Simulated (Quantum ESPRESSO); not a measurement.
# TePt (Pm-3m) in Quantum ESPRESSO: a series of runs, part 2 of 2

Quantum ESPRESSO 7.5.

**3. Single point, PBE+U, collinear spin, ferromagnetic start**

pw.in

```
&CONTROL
  calculation = 'scf'
  prefix = 'pwscf'
  outdir = './tmp'
  pseudo_dir = './pseudo'
  tprnfor = .true.
  tstress = .true.
  disk_io = 'nowf'
/
&SYSTEM
  ibrav = 0
  nat = 2
  ntyp = 2
  ecutwfc = 36
  ecutrho = 216
  nbnd = 17
  occupations = 'smearing'
  smearing = 'gaussian'
  degauss = 0.00367493
  nspin = 2
  starting_magnetization(1) = 0.2
  starting_magnetization(2) = 0
/
&ELECTRONS
  conv_thr = 8d-08
  electron_maxstep = 100
  mixing_beta = 0.7
  mixing_ndim = 20
/
ATOMIC_SPECIES
Pt   195.0840 Pt.GGA_PBE-JTH.UPF
Te   127.6000 Te.GGA_PBE-JTH.UPF
CELL_PARAMETERS angstrom
   3.5591902800    0.0000000000    0.0000000000
   0.0000000000    3.5591902800    0.0000000000
   0.0000000000    0.0000000000    3.5591902800
ATOMIC_POSITIONS crystal
Pt     0.0000000000    0.0000000000    0.0000000000
Te     0.5000000000    0.5000000000    0.5000000000
K_POINTS automatic
5 5 5 0 0 0
HUBBARD {ortho-atomic}
U Pt-5d 6.0
```

Potentials or basis: JTH 2.0 PBE.

Started as:

```
$ OMP_NUM_THREADS=1 mpirun -n 2 pw.x -nk 2 -in pw.in > pw.out
```

pw.out:

```text
This program is part of the open-source Quantum ESPRESSO suite
     for quantum simulation of materials; please cite
         "P. Giannozzi et al., J. Phys.:Condens. Matter 21 395502 (2009);
         "P. Giannozzi et al., J. Phys.:Condens. Matter 29 465901 (2017);
         "P. Giannozzi et al., J. Chem. Phys. 152 154105 (2020);
     in publications or presentations arising from this work. More details at

     file Pt.GGA_PBE-JTH.UPF: wavefunction(s)  6S 0S 6P 0P 5D 0D renormalized
     file Te.GGA_PBE-JTH.UPF: wavefunction(s)  0S 0P renormalized
     Message from routine setup:
     using ibrav=0 with symmetry is DISCOURAGED, use correct ibrav instead
[... 6 lines left out ...]
     --------------------
     sticks:   dense  smooth     PW     G-vecs:    dense   smooth      PW
     Sum         777     517    161                16279     8925    1503

     Using Slab Decomposition

     bravais-lattice index     =            0
     lattice parameter (alat)  =       6.7259  a.u.
     unit-cell volume          =     304.2638 (a.u.)^3
     number of atoms/cell      =            2
     number of atomic types    =            2
     number of electrons       =        16.00
     number of Kohn-Sham states=           17
     kinetic-energy cutoff     =      36.0000  Ry
     charge density cutoff     =     216.0000  Ry
     scf convergence threshold =      8.0E-08
     mixing beta               =       0.7000
     number of iterations used =           20  plain     mixing
     Exchange-correlation= SLA PW PBX PBC
                           (   1   4   3   4   0   0   0)
     Hubbard projectors: ortho-atomic
     Hubbard parameters of DFT+U (Dudarev formulation) in eV:
     U(Pt-5d) =  6.0000

     Internal variables: lda_plus_u =T, lda_plus_u_kind = 0

     Internal variables: orbital_resolved =F, hub_pot_fix =F, apply_U = F

     celldm(1)=   6.725895  celldm(2)=   0.000000  celldm(3)=   0.000000
     celldm(4)=   0.000000  celldm(5)=   0.000000  celldm(6)=   0.000000

     crystal axes: (cart. coord. in units of alat)
               a(1) = (   1.000000   0.000000   0.000000 )
               a(2) = (   0.000000   1.000000   0.000000 )
               a(3) = (   0.000000   0.000000   1.000000 )

     reciprocal axes: (cart. coord. in units 2 pi/alat)
               b(1) = (  1.000000  0.000000  0.000000 )
               b(2) = (  0.000000  1.000000  0.000000 )
               b(3) = (  0.000000  0.000000  1.000000 )

     PseudoPot. # 1 for Pt read from file:
     Pt.GGA_PBE-JTH.UPF
     Pseudo is Projector augmented-wave + core cor, Zval = 10.0
     Generated using ATOMPAW code
     Shape of augmentation charge: SINC**2
     Using radial grid of 1126 points,  6 beta functions with:
                l(1) =   0
                l(2) =   0
                l(3) =   1
                l(4) =   1
                l(5) =   2
                l(6) =   2
     Q(r) pseudized with 0 coefficients

[... 243 lines left out ...]
     Tr[ns(  1)] (up, down, total) =   4.39372  4.39364  8.78736
     Atomic magnetic moment for atom   1 =   0.00008
     SPIN  1
     eigenvalues:
       0.863  0.863  0.863  0.902  0.902
     eigenvectors (columns):
      -0.000 -0.000  0.000 -0.035 -0.999
      -0.214  0.213  0.953  0.000  0.000
      -0.647  0.700 -0.301  0.000  0.000
       0.000  0.000 -0.000  0.999 -0.035
       0.732  0.682  0.012 -0.000 -0.000
     occupation matrix ns (before diag.):
       0.902 -0.000 -0.000  0.000  0.000
      -0.000  0.863 -0.000  0.000  0.000
[... 6 lines left out ...]
     eigenvectors (columns):
      -0.000 -0.000 -0.000  0.082 -0.997
      -0.234 -0.970  0.063 -0.000  0.000
      -0.637  0.202  0.744 -0.000  0.000
       0.000  0.000  0.000 -0.997 -0.082
       0.735 -0.134  0.665  0.000 -0.000
     occupation matrix ns (before diag.):
       0.902 -0.000 -0.000  0.000  0.000
      -0.000  0.863 -0.000  0.000  0.000
      -0.000 -0.000  0.863  0.000  0.000
       0.000  0.000  0.000  0.902 -0.000
       0.000  0.000  0.000 -0.000  0.863

     Number of occupied Hubbard levels =    8.7874

 ------ SPIN UP ------------

          k = 0.0000 0.0000 0.0000 (  1141 PWs)   bands (ev):

    -2.6991   5.8826   5.8826   7.4940   7.4940   7.4940   9.8209   9.8209
     9.8209  11.1768  17.8901  17.8901  24.0313  24.0313  24.0313  25.8487
    27.6741
[... 51 lines left out ...]
     0.0605   4.6814   4.6814   5.4223   8.0640   8.0640   8.8803  10.9112
    10.9112  12.5630  14.1864  14.1864  16.6851  27.0168  27.0168  28.6309
    31.2125

 ------ SPIN DOWN ----------

          k = 0.0000 0.0000 0.0000 (  1141 PWs)   bands (ev):

    -2.6983   5.8824   5.8824   7.4947   7.4947   7.4947   9.8218   9.8218
     9.8218  11.1767  17.8905  17.8905  24.0314  24.0314  24.0314  25.8487
    27.6751
[... 51 lines left out ...]
     0.0615   4.6821   4.6821   5.4230   8.0639   8.0639   8.8807  10.9118
    10.9118  12.5632  14.1866  14.1866  16.6851  27.0173  27.0173  28.6311
    31.2124

     the Fermi energy is    10.8334 ev

!    total energy              =   -1109.61393464 Ry
     total all-electron energy =     -1109.613935 Ry
     estimated scf accuracy    <       0.00000002 Ry
     smearing contrib. (-TS)   =      -0.00011160 Ry
     internal energy E=F+TS    =   -1109.61382304 Ry

     The total energy is F=E-TS. E is the sum of the following terms:
     one-electron contribution =      11.86249737 Ry
     hartree contribution      =       9.82757595 Ry
     xc contribution           =     -17.26499038 Ry
     ewald contribution        =     -71.67890433 Ry
     Hubbard energy            =       0.23415645 Ry
     one-center paw contrib.   =   -1042.59415811 Ry

     total magnetization       =     0.00 Bohr mag/cell
     absolute magnetization    =     0.00 Bohr mag/cell

     convergence has been achieved in   8 iterations

     negative rho (up, down):  1.540E-03 1.538E-03

     Forces acting on atoms (cartesian axes, Ry/au):

     atom    1 type  1   force =     0.00000000    0.00000000    0.00000000
     atom    2 type  2   force =     0.00000000    0.00000000    0.00000000

     Total force =     0.000000     Total SCF correction =     0.000000

     Computing stress (Cartesian axis) and pressure

     negative rho (up, down):  1.540E-03 1.538E-03
          total   stress  (Ry/bohr**3)                   (kbar)     P=       32.28
   0.00021940   0.00000000   0.00000000           32.28        0.00        0.00
   0.00000000   0.00021940   0.00000000            0.00       32.28        0.00
   0.00000000   0.00000000   0.00021940            0.00        0.00       32.28

=------------------------------------------------------------------------------=
   JOB DONE.
=------------------------------------------------------------------------------=
```

Hardware: 2 MPI ranks of Arm Neoverse V1, shared host.

Results:

| Quantity | Value |
| --- | --- |
| Free energy | -15097.0667 eV |
| Pressure | 3.2 GPa |
| Band gap on the k mesh | none (metal or under the smearing width) |
| Net moment | 0.00 μB per cell |
| Absolute moment | 0.00 μB per cell |
| Valence electrons inside the program's atomic spheres | Pt 8.83; Te 3.86 |

Eigenvalues of the final occupation matrices:
| site | spin | trace | eigenvalues |
| --- | --- | --- | --- |
| Pt 1 5d | 1 | 4.39 | 0.86 0.86 0.86 0.90 0.90 |
| Pt 1 5d | 2 | 4.39 | 0.86 0.86 0.86 0.90 0.90 |

Caveat: the k mesh is coarse; the cutoff is low for these files, which shifts pressure and relaxed volume; the U is typed as a test and isn't derived for this compound.

**4. Single point, PBE+U, collinear spin, antiferromagnetic start**

pw.in

```
&CONTROL
  calculation = 'scf'
  prefix = 'pwscf'
  outdir = './tmp'
  pseudo_dir = './pseudo'
  tprnfor = .true.
  tstress = .true.
  disk_io = 'low'
/
&SYSTEM
  ibrav = 0
  nat = 4
  ntyp = 4
  ecutwfc = 36
  ecutrho = 216
  nbnd = 27
  occupations = 'smearing'
  smearing = 'gaussian'
  degauss = 0.00367493
  nspin = 2
  starting_magnetization(1) = 0.2
  starting_magnetization(2) = 0
  starting_magnetization(3) = -0.2
  starting_magnetization(4) = -0
/
&ELECTRONS
  conv_thr = 1.6d-07
  electron_maxstep = 100
  mixing_beta = 0.7
  mixing_ndim = 20
/
ATOMIC_SPECIES
Pt1  195.0840 Pt.GGA_PBE-JTH.UPF
Te1  127.6000 Te.GGA_PBE-JTH.UPF
Pt2  195.0840 Pt.GGA_PBE-JTH.UPF
Te2  127.6000 Te.GGA_PBE-JTH.UPF
CELL_PARAMETERS angstrom
  -3.5591902800   -3.5591902800    0.0000000000
  -3.5591902800    3.5591902800    0.0000000000
   0.0000000000    0.0000000000   -3.5591902800
ATOMIC_POSITIONS crystal
Pt1    0.0000000000    0.0000000000    0.0000000000
Te1    0.5000000000    0.0000000000    0.5000000000
Pt2    0.5000000000    0.5000000000    0.0000000000
Te2    0.0000000000    0.5000000000    0.5000000000
K_POINTS automatic
4 4 5 0 0 0
HUBBARD {ortho-atomic}
U Pt1-5d 6.0
U Pt2-5d 6.0
```

pp_density.in

```
&INPUTPP
  prefix = 'pwscf'
  outdir = './tmp'
  filplot = 'density.dat'
  plot_num = 0
/
&PLOT
  nfile = 1
  filepp(1) = 'density.dat'
  iflag = 3
  output_format = 6
  fileout = 'density.cube'
/
```

pp_potential.in

```
&INPUTPP
  prefix = 'pwscf'
  outdir = './tmp'
  filplot = 'potential.dat'
  plot_num = 11
/
&PLOT
  nfile = 1
  filepp(1) = 'potential.dat'
  iflag = 3
  output_format = 6
  fileout = 'potential.cube'
/
```

pp_spin.in

```
&INPUTPP
  prefix = 'pwscf'
  outdir = './tmp'
  filplot = 'spin.dat'
  plot_num = 6
/
&PLOT
  nfile = 1
  filepp(1) = 'spin.dat'
  iflag = 3
  output_format = 6
  fileout = 'spin.cube'
/
```

Started as:

```
$ OMP_NUM_THREADS=1 mpirun -n 2 pw.x -nk 2 -in pw.in > pw.out
$ OMP_NUM_THREADS=1 mpirun -n 1 pp.x -in pp_density.in > pp_density.out
$ OMP_NUM_THREADS=1 mpirun -n 1 pp.x -in pp_potential.in > pp_potential.out
$ OMP_NUM_THREADS=1 mpirun -n 1 pp.x -in pp_spin.in > pp_spin.out
```

Hardware: 2 MPI ranks of Arm Neoverse V1, shared host.

It converged, with:

```
Free energy                                           : -30194.0543 eV
Pressure                                              : 3.3 GPa
Band gap on the k mesh                                : none (metal or under the smearing width)
Net moment                                            : 0.00 μB per cell
Absolute moment                                       : 0.00 μB per cell
Valence electrons inside the program's atomic spheres : Pt 8.84; Te 3.85
```

Stress tensor (GPa, compression positive):
```
3.20 0.00 0.00
0.00 3.20 0.00
0.00 0.00 3.39
```

Levels at points of the mesh, in eV from the Fermi level:
Spin up:
```csv
k point,band 14,band 15,band 16,band 17,band 18,band 19
"(0.00, 0.00, 0.00)",-2.21,-0.84,-0.84,-0.83,0.05,0.55
"(0.00, -0.50, 0.00)",-2.01,-1.92,-1.92,1.11,1.11,3.90
"(-0.50, -0.50, 0.00)",-2.21,1.96,1.96,1.98,1.98,4.78
"(0.50, 0.00, 0.00)",-2.01,-1.92,-1.92,1.11,1.11,3.90
```
Spin down:
| k point | band 13 | band 14 | band 15 | band 16 | band 17 | band 18 | band 19 | band 20 |
| --- | --- | --- | --- | --- | --- | --- | --- | --- |
| (0.00, 0.00, 0.00) | -2.49 | -2.21 | -0.84 | -0.84 | -0.83 | 0.05 | 0.55 | 0.91 |
| (0.00, -0.50, 0.00) | -2.01 | -2.01 | -1.92 | -1.92 | 1.11 | 1.11 | 3.90 | 3.90 |
| (-0.50, -0.50, 0.00) | -2.21 | -2.21 | 1.96 | 1.96 | 1.98 | 1.98 | 4.78 | 4.78 |
| (0.50, 0.00, 0.00) | -2.01 | -2.01 | -1.92 | -1.92 | 1.11 | 1.11 | 3.90 | 3.90 |

Eigenvalues of the final occupation matrices:
```
    site  spin  trace               eigenvalues
Pt1 1 5d     1   4.40  0.86 0.87 0.87 0.90 0.90
Pt1 1 5d     2   4.40  0.86 0.87 0.87 0.90 0.90
Pt2 3 5d     1   4.40  0.86 0.87 0.87 0.90 0.90
Pt2 3 5d     2   4.40  0.86 0.87 0.87 0.90 0.90
```

Caveat: the k mesh is coarse; the cutoff is low for these files, which shifts pressure and relaxed volume; the U is typed as a test and isn't derived for this compound.

**5. Overview**

```tsv
spin	fixed moment (μB)	k mesh	moments locked	magnetic state asked for	formal shell electrons	SCF threshold	gap on the mesh (eV)	pressure (GPa)	moment (μB)
collinear, zero start	0.0	5 × 5 × 5	total	nm_spin	1 d8	8e-08 Ry	-	3.2	0.00
collinear, ferromagnetic start	-	5 × 5 × 5	none	fm	1 d8	8e-08 Ry	none	3.2	0.00
collinear, antiferromagnetic start	-	4 × 4 × 5	none	afm_doubled	1 d8, 3 d8	1.6e-07 Ry	none	3.3	0.00
```

Alike in all rows: task single point; level PBE+U; potentials or basis JTH 2.0 PBE; Pt d U = 6 eV; cell as given; cutoff (eV) 490; smearing gaussian 0.05 eV.

Caveats: the cutoff is low for these files, which shifts pressure and relaxed volume; the U is typed as a test and isn't derived for this compound; the total moment is fixed, so each spin has its own Fermi level (some runs).

Absolute energies hang on the potentials; compare differences alone.
